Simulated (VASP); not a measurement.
# CeO (Pm-3m) in VASP: further runs

One crystal, CeO, is run at these levels: LDA+U; tasks: single point.

Program: VASP 6.6.1. These are calculated values, not measurements. Logs are shortened: lines on timing, memory, paths and dates and some standing lists are left out, and cuts for length are marked.

## (1) Starting point

It takes space group Pm-3m (No. 221, cubic). Conventional cell: a = 2.888 Å, b = 2.888 Å, c = 2.888 Å, α = 90.00°, β = 90.00°, γ = 90.00°. Ce (site symmetry m-3m) is surrounded by 8 O at 2.50 Å. O (site symmetry m-3m) has 8 Ce at 2.50 Å as nearest neighbours.

The cell comes from a database or a generator and needn't be the stable form of this composition.

## (2) Single point, LDA+U, collinear spin, ferromagnetic start

File INCAR:

```
SYSTEM = CeO
ALGO = Normal ; EDIFF = 1E-6
ENCUT = 520 ; ISIF = 2
ISMEAR = 0 ; ISPIN = 2
LASPH = .TRUE. ; LCHARG = .FALSE.
LDAU = .TRUE. ; LDAUJ = 0 0
LDAUL = 3 -1 ; LDAUPRINT = 1
LDAUTYPE = 2 ; LDAUU = 3 0
LMAXMIX = 6 ; LORBIT = 11
LREAL = .FALSE. ; LWAVE = .FALSE.
MAGMOM = 1 0 ; NBANDS = 20
NELM = 150 ; PREC = Accurate
SIGMA = 0.05
```

File KPOINTS:

```
k-points
0
G
  7 7 7
  0 0 0
```

File POSCAR:

```
CeO
1.0
    2.8880971600      0.0000000000      0.0000000000
    0.0000000000      2.8880971600      0.0000000000
    0.0000000000      0.0000000000      2.8880971600
Ce O
1 1
Direct
    0.0000000000      0.0000000000      0.0000000000
    0.5000000000      0.5000000000      0.5000000000
```

Potentials or basis: VASP PAW LDA potentials, release 64 (Ce, O).

On the command line:

```
cat potpaw_LDA.64/Ce/POTCAR potpaw_LDA.64/O/POTCAR > POTCAR
mpirun -np 1 vasp_std > vasp.out
```

OUTCAR:

```text
SYSTEM = CeO
   EDIFF = 1E-6
   ENCUT = 520
   ISIF = 2
   ISMEAR = 0
   ISPIN = 2
   LASPH = .TRUE.
   LORBIT = 11
   LREAL = .FALSE.
   NELM = 150
   PREC = Accurate

 ion  position               nearest neighbor table
   1  0.000  0.000  0.000-   2 2.50   2 2.50   2 2.50   2 2.50   2 2.50   2 2.50   2 2.50   2 2.50

   2  0.500  0.500  0.500-   1 2.50   1 2.50   1 2.50   1 2.50   1 2.50   1 2.50   1 2.50   1 2.50

  LATTYP: Found a simple cubic cell.
 ALAT       =     2.8880971600

  Lattice vectors:

 A1 = (   2.8880971600,   0.0000000000,   0.0000000000)
 A2 = (   0.0000000000,   2.8880971600,   0.0000000000)
 A3 = (   0.0000000000,   0.0000000000,   2.8880971600)

Analysis of symmetry for initial positions (statically):
=====================================================================
 Subroutine PRICEL returns:
 Original cell was already a primitive cell.

 Routine SETGRP: Setting up the symmetry group for a
 simple cubic supercell.

 Subroutine GETGRP returns: Found 48 space group operations
 (whereof 48 operations were pure point group operations)
 out of a pool of 48 trial point group operations.

The static configuration has the point symmetry O_h .

Analysis of symmetry for dynamics (positions and initial velocities):
=====================================================================
 Subroutine PRICEL returns:
 Original cell was already a primitive cell.

 Routine SETGRP: Setting up the symmetry group for a
 simple cubic supercell.

 Subroutine GETGRP returns: Found 48 space group operations
 (whereof 48 operations were pure point group operations)
 out of a pool of 48 trial point group operations.

The dynamic configuration has the point symmetry O_h .

Analysis of structural, dynamic, and magnetic symmetry:
=====================================================================
 Subroutine PRICEL returns:
 Original cell was already a primitive cell.

 Routine SETGRP: Setting up the symmetry group for a
 simple cubic supercell.

 Subroutine GETGRP returns: Found 48 space group operations
 (whereof 48 operations were pure point group operations)
 out of a pool of 48 trial point group operations.

The overall configuration has the point symmetry O_h .

[... 184 lines left out ...]
  o =  0.3022  v = -0.0046 -0.0000 -0.0036 -1.0000 -0.0002 -0.0000  0.0003  0.0000  0.0000  0.0000  0.0000  0.0000  0.0000  0.0000      0.0000  0.0000  0.0000  0.0000  0.0000  0.0000  0.0000  0.0000  0.0000  0.0000  0.0000  0.0000  0.0000  0.0000
  o =  0.3022  v =  0.7899  0.0000  0.6119 -0.0058  0.0245 -0.0000 -0.0317  0.0000  0.0000  0.0000  0.0000  0.0000  0.0000  0.0000      0.0000  0.0000  0.0000  0.0000  0.0000  0.0000  0.0000  0.0000  0.0000  0.0000  0.0000  0.0000  0.0000  0.0000
  o =  0.3022  v =  0.0317  0.0000  0.0245  0.0001 -0.6119 -0.0000  0.7899  0.0000  0.0000  0.0000  0.0000  0.0000  0.0000  0.0000      0.0000  0.0000  0.0000  0.0000  0.0000  0.0000  0.0000  0.0000  0.0000  0.0000  0.0000  0.0000  0.0000  0.0000

 number of electron      17.9999998 magnetization       0.9848622

 Free energy of the ion-electron system (eV)
  ---------------------------------------------------
  ext. energy  EPLUGINS =         0.00000000
  ---------------------------------------------------
  free energy    TOTEN  =       -15.50955998 eV

  energy without entropy =      -15.50666670  energy(sigma->0) =      -15.50811334

 E-fermi :  13.5285     XC(G=0): -13.5512

 val. band max:       13.5247582600   @ k =   0.2857   0.2857   0.2857
 cond. band min:      13.5339735463   @ k =   0.4286   0.4286   0.0000
 fundamental gap:      0.0092152863
 Fermi energy:        13.5285141523

 spin component 1

 k-point     1 :       0.0000    0.0000    0.0000
  band No.  band energies     occupation
      1     -23.0022      1.00000
      2      -6.7727      1.00000
      3      -3.4363      1.00000
      4      -3.4363      1.00000
      5      -3.4363      1.00000
      6       8.9151      1.00000
[... 436 lines left out ...]
      6       4.4043      1.00000
[... 12 lines left out ...]
     19      24.9194      0.00000
     20      24.9194      0.00000
 Fermi energy:        13.5285141523

 spin component 2

 k-point     1 :       0.0000    0.0000    0.0000
  band No.  band energies     occupation
      1     -22.6167      1.00000
      2      -6.7539      1.00000
      3      -3.0903      1.00000
      4      -3.0903      1.00000
      5      -3.0903      1.00000
      6       9.0021      1.00000
[... 449 lines left out ...]
     19      25.3267      0.00000
     20      25.3267      0.00000

------------------------ aborting loop because EDIFF is reached ----------------------------------------

  FORCE on cell =-STRESS in cart. coord.  units (eV):
  Direction    XX          YY          ZZ          XY          YZ          ZX
  --------------------------------------------------------------------------------------
  -------------------------------------------------------------------------------------
  Total        5.4399850      5.4399850      5.4399850     -0.0000000     -0.0000000     -0.0000000
  in kB      361.8036021    361.8036021    361.8036021     -0.0000000     -0.0000000     -0.0000000
  external PRESSURE =     361.8036021 kB  Pullay stress =       0.0000000 kB

 VOLUME and BASIS-vectors are now :
 -----------------------------------------------------------------------------
  energy-cutoff  :      520.00
  volume of cell :       24.09
      direct lattice vectors                 reciprocal lattice vectors
     2.888097160  0.000000000  0.000000000     0.346248739  0.000000000  0.000000000
     0.000000000  2.888097160  0.000000000     0.000000000  0.346248739  0.000000000
     0.000000000  0.000000000  2.888097160     0.000000000  0.000000000  0.346248739

 POSITION                                       TOTAL-FORCE (eV/Angst)
 -----------------------------------------------------------------------------------
      0.00000      0.00000      0.00000         0.000000      0.000000      0.000000
      1.44405      1.44405      1.44405         0.000000      0.000000      0.000000
 -----------------------------------------------------------------------------------
    total drift:                                0.000000      0.000000     -0.000000

  FREE ENERGIE OF THE ION-ELECTRON SYSTEM (eV)
  ---------------------------------------------------
  free  energy   TOTEN  =       -15.5095599794 eV

  energy  without entropy=      -15.5066666996  energy(sigma->0) =      -15.50811334

 total charge

# of ion       s       p       d       f       tot
--------------------------------------------------
    1        2.029   5.695   1.421   1.187  10.332
    2        1.557   3.463   0.000   0.000   5.019
--------------------------------------------------
tot          3.586   9.158   1.421   1.187  15.351

 magnetization (x)

# of ion       s       p       d       f       tot
--------------------------------------------------
    1        0.003   0.006   0.125   0.823   0.957
    2        0.006  -0.020   0.000   0.000  -0.014
--------------------------------------------------
tot          0.009  -0.014   0.125   0.823   0.943
```

stdout:

```text
POSCAR found type information on POSCAR CeO
 POSCAR found :  2 types and       2 ions
 scaLAPACK will be used
 LDA part: xc-table for (Slater(with rela. corr.)+CA(PZ))
 , standard interpolation
 POSCAR, INCAR and KPOINTS ok, starting setup
 FFT: planning ... GRIDC
 FFT: planning ... GRID_SOFT
 FFT: planning ... GRID
 WAVECAR not read
 entering main loop
```

Run time: 19 s. Hardware: 1 thread of AMD EPYC 9R45 (Zen 5), shared host; peak memory 0.13 GiB.

Results:

* Free energy: -15.5096 eV
* Pressure: 36.2 GPa
* Band gap on the k mesh: none (metal or under the smearing width)
* Net moment: 0.98 μB per cell
* Site moments: Ce +0.96; O -0.01 μB
* Valence electrons inside the program's atomic spheres: Ce 10.33; O 5.02

Levels at points of the mesh, in eV from the Fermi level:
Spin up:
```tsv
k point	band 7	band 8	band 9	band 10	band 11	band 12	band 13	band 14
(0.00, 0.00, 0.00)	-4.61	-4.61	-3.51	-3.51	0.88	0.88	0.88	1.05
```
Spin down:
| k point | band 5 | band 6 | band 7 | band 8 | band 9 | band 10 | band 11 | band 12 | band 13 | band 14 |
| --- | --- | --- | --- | --- | --- | --- | --- | --- | --- | --- |
| (0.00, 0.00, 0.00) | -16.62 | -4.53 | -4.53 | -4.53 | -3.21 | -3.21 | 1.31 | 1.31 | 1.31 | 1.89 |

Eigenvalues of the final occupation matrices:
```
    site  spin  trace                         eigenvalues
site 1 f     1   1.01  0.02 0.02 0.02 0.04 0.30 0.30 0.30
site 1 f     2   0.19  0.01 0.02 0.02 0.03 0.03 0.03 0.04
```

Caveat: the magnetic or orbital state may not be the lowest; the pressure on the cell as given is tens of GPa; spin-orbit coupling is left out, which moves the levels of the heavy elements.

## (3) Single point, LDA+U, collinear spin, antiferromagnetic start

This run uses another cell than the first one: it holds 4 atoms, not 2.

File INCAR:

```
SYSTEM = CeO
PREC     = Accurate       ! precision mode
ENCUT    = 520            ! plane-wave cutoff, eV
EDIFF    = 1E-6           ! SCF threshold, eV
ISMEAR   = 0              ! smearing method
SIGMA    = 0.05           ! smearing width, eV
LREAL    = .FALSE.        ! projectors in reciprocal space
LASPH    = .TRUE.         ! aspherical terms in the spheres
NELM     = 100            ! most SCF steps
ALGO     = Normal         ! electronic algorithm
ISIF     = 2              ! what is computed and relaxed
LWAVE    = .FALSE.        ! write WAVECAR
LCHARG   = .FALSE.        ! write CHGCAR
ISPIN    = 2              ! spin polarisation
MAGMOM   = 1 -1 0 0       ! initial moments
LORBIT   = 11             ! projections on sites
LMAXMIX  = 6              ! l up to which the mixer works
LDAU     = .TRUE.         ! DFT+U
LDAUTYPE = 2            
LDAUL    = 3 -1           ! shell
LDAUU    = 3 0            ! U, eV
LDAUJ    = 0 0          
LDAUPRINT= 1            
GGA      = CA             ! functional
NBANDS   = 30             ! bands
```

File KPOINTS:

```
Automatic mesh
0
G
  7 7 4
  0 0 0
```

File POSCAR:

```
CeO
1.0
    2.8880971600      0.0000000000      0.0000000000
    0.0000000000      2.8880971600      0.0000000000
    0.0000000000      0.0000000000      5.7761943200
Ce O
2 2
Direct
    0.0000000000      0.0000000000      0.0000000000
    0.0000000000      0.0000000000      0.5000000000
    0.5000000000      0.5000000000      0.2500000000
    0.5000000000      0.5000000000      0.7500000000
```

Potentials or basis: VASP PAW LDA potentials, release 64 (Ce, O).

On the command line:

```
cat potpaw_LDA.64/Ce/POTCAR potpaw_LDA.64/O/POTCAR > POTCAR
mpirun -np 1 vasp_std > vasp.out
```

Run time: 2.6 min. Hardware: 1 thread of AMD EPYC 9R45 (Zen 5), shared host; peak memory 0.19 GiB.

The run converged. Its results:

```yaml
Free_energy: -30.9017 eV
Pressure: 36.4 GPa
Band_gap_on_the_k_mesh: none (metal or under the smearing width)
Net_moment: 0.00 μB per cell
Site_moments: Ce +0.83, -0.83; O +0.00 μB
Valence_electrons_inside_the_program's_atomic_spheres: Ce 10.33; O 5.02
```

Stress tensor (GPa, compression positive):
```
35.76  0.00  0.00
 0.00 35.76  0.00
 0.00  0.00 37.54
```

Levels at points of the mesh, in eV from the Fermi level:
Spin up:
| k point | band 14 | band 15 | band 16 | band 17 | band 18 | band 19 | band 20 | band 21 | band 22 | band 23 |
| --- | --- | --- | --- | --- | --- | --- | --- | --- | --- | --- |
| (0.00, 0.00, 0.00) | -4.59 | -4.59 | -4.59 | -3.41 | -3.38 | -1.83 | -0.05 | 0.00 | 0.73 | 0.73 |
| (0.00, 0.00, 0.50) | -5.33 | -5.30 | -5.30 | -2.92 | -2.65 | -0.94 | -0.34 | 0.47 | 0.70 | 0.70 |
Spin down:
```csv
k point,band 14,band 15,band 16,band 17,band 18,band 19,band 20,band 21,band 22,band 23
"(0.00, 0.00, 0.00)",-4.59,-4.59,-4.59,-3.41,-3.38,-1.83,-0.05,0.00,0.73,0.73
"(0.00, 0.00, 0.50)",-5.33,-5.30,-5.30,-2.92,-2.65,-0.94,-0.34,0.47,0.70,0.70
```

Eigenvalues of the final occupation matrices:
```tsv
site	spin	trace	eigenvalues
site 1 f	1	0.96	0.02 0.02 0.02 0.04 0.26 0.26 0.33
site 1 f	2	0.22	0.02 0.02 0.02 0.04 0.04 0.04 0.06
site 2 f	1	0.22	0.02 0.02 0.02 0.04 0.04 0.04 0.06
site 2 f	2	0.96	0.02 0.02 0.02 0.04 0.26 0.26 0.33
```

Caveat: the magnetic or orbital state may not be the lowest; the pressure on the cell as given is tens of GPa; spin-orbit coupling is left out, which moves the levels of the heavy elements. The state reached can hang on the start; a lower one may exist.

## (4) Single point, LDA+U, collinear spin, zero start

File INCAR:

```
SYSTEM = CeO
PREC = Accurate
ENCUT = 520
EDIFF = 1E-6
ISMEAR = 0
SIGMA = 0.05
LREAL = .FALSE.
LASPH = .TRUE.
NELM = 120
ALGO = Fast
ISIF = 2
LWAVE = .FALSE.
LCHARG = .FALSE.
ISPIN = 2
MAGMOM = 0 0
LORBIT = 11
LMAXMIX = 6
LDAU = .TRUE.
LDAUTYPE = 2
LDAUL = 3 -1
LDAUU = 3 0
LDAUJ = 0 0
LDAUPRINT = 1
GGA = CA
```

File KPOINTS:

```
Automatic mesh
0
G
  7 7 7
  0 0 0
```

File POSCAR:

```
CeO
1.0
    2.8880971600      0.0000000000      0.0000000000
    0.0000000000      2.8880971600      0.0000000000
    0.0000000000      0.0000000000      2.8880971600
Ce O
1 1
Direct
    0.0000000000      0.0000000000      0.0000000000
    0.5000000000      0.5000000000      0.5000000000
```

On the command line:

```
cat potpaw_LDA.64/Ce/POTCAR potpaw_LDA.64/O/POTCAR > POTCAR
mpirun -np 1 vasp_std > vasp.out
```

Run time: 30 s. Hardware: 1 thread of AMD EPYC 9R45 (Zen 5), shared host; peak memory 0.13 GiB.

Results (log left out):

- Free energy: -15.4029 eV
- Pressure: 32.9 GPa
- Band gap on the k mesh: none (metal or under the smearing width)
- Net moment: 0.00 μB per cell
- Valence electrons inside the program's atomic spheres: Ce 10.30; O 5.01

Levels at points of the mesh, in eV from the Fermi level:
Spin up:
```csv
k point,band 5,band 6,band 7,band 8,band 9,band 10,band 11,band 12,band 13
"(0.00, 0.00, 0.00)",-17.03,-4.66,-4.66,-4.66,-3.48,-3.48,0.46,0.46,0.46
```
Spin down:
```csv
k point,band 7,band 8,band 9,band 10,band 11,band 12
"(0.00, 0.00, 0.00)",-4.66,-4.66,-3.48,-3.48,0.46,0.46
```

Eigenvalues of the final occupation matrices:
| site | spin | trace | eigenvalues |
| --- | --- | --- | --- |
| site 1 f | 1 | 0.56 | 0.04 0.05 0.05 0.05 0.13 0.13 0.13 |
| site 1 f | 2 | 0.56 | 0.04 0.05 0.05 0.05 0.13 0.13 0.13 |

Caveat: the magnetic or orbital state may not be the lowest; the pressure on the cell as given is tens of GPa; spin-orbit coupling is left out, which moves the levels of the heavy elements.

## (5) Overview

| spin | k mesh | supercell matrix | gap on the mesh (eV) | pressure (GPa) | moment (μB) |
| --- | --- | --- | --- | --- | --- |
| collinear, ferromagnetic start | 7 × 7 × 7 | - | none | 36.2 | 0.98 |
| collinear, antiferromagnetic start | 7 × 7 × 4 | [1, 0, 0, 0, 1, 0, 0, 0, 2] | none | 36.4 | 0.00 |
| collinear, zero start | 7 × 7 × 7 | - | none | 32.9 | 0.00 |

Alike in all rows: task single point; level LDA+U; potentials or basis VASP PAW LDA potentials, release 64 (Ce, O); Ce f U = 3 eV; cell as given; cutoff (eV) 520; smearing gaussian 0.05 eV.

Every run on the cell as given and a fine mesh finds a metal.

Caveats: the magnetic or orbital state may not be the lowest; the pressure on the cell as given is tens of GPa; spin-orbit coupling is left out, which moves the levels of the heavy elements.

Total energies depend on the potentials used, so only differences within one code and one set of settings carry meaning.
